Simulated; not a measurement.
This Hf4N structure is the end of a relaxation. The cell was found from a structure generator's guess, not taken from experiment.

Theory: DFT PBE, scalar-relativistic, plane waves, PAW. Cutoff 420 eV, Γ-centred mesh, Gaussian smearing, no spin polarisation.

```
Hf N
1.0
    -2.24716    2.24716    4.59680
     2.24716   -2.24716    4.59680
     2.24716    2.24716   -4.59680
Hf N
4 1
Direct
  0.50000 0.00000 0.50000
  0.00000 0.50000 0.50000
  0.24129 0.24129 0.00000
  0.75871 0.75871 0.00000
  0.00000 0.00000 0.00000
```

The zero of energy is the elements' standard structures at the same level (N₂ as a molecule); no fitted shifts are applied.

Task: What space group does it have?

Result: I4/mmm (No. 139). Conventional cell: a = 4.494 Å, c = 9.194 Å. Hf on a site of symmetry mmm is surrounded by 2 N at 2.25 Å and 12 Hf at 3.16–3.27 Å; around Hf on a site of symmetry 4mm lie 1 N at 2.22 Å and 12 Hf at 3.16–3.27 Å; N is surrounded by 6 Hf at 2.22–2.25 Å.

Task: What is its formation energy per atom?

Result: −0.70 eV/atom.

Task: Is it a metal?

Result: Yes, bands cross the Fermi level on the 10×10×10 mesh.

Task: From what recipe could a structure generator have reached it?

Result: One such recipe: species swapped into a database cell of NbF4 (I4/mmm, No. 139). Other recipes can lead to the same cell.

The last run used a 10×10×10 mesh for its 5-atom cell and Gaussian smearing of 0.10 eV. Spin–orbit coupling, which can matter for Hf, is left out. The cell is a metal run without spin; a magnetic state may lie lower. A structure relaxed within its symmetry needn't be a true minimum. Another cell of the same search, in Cmce, lies 37 meV/atom lower, so this cell isn't the stable form at this level.

Timing: 3 of the runs behind this (PBE cell relaxation; inputs of 5 to 10 atoms) took 13 s to 2.1 min of wall time each, on one thread of AMD EPYC 9R45 (Zen 5). Launch command: `dft run input.yaml --threads 1 --pin off --max-ram 2560MiB --backend cpu --events-out ev --progress --plain --runs-dir out`. The hosts were shared, and the program was a development build.
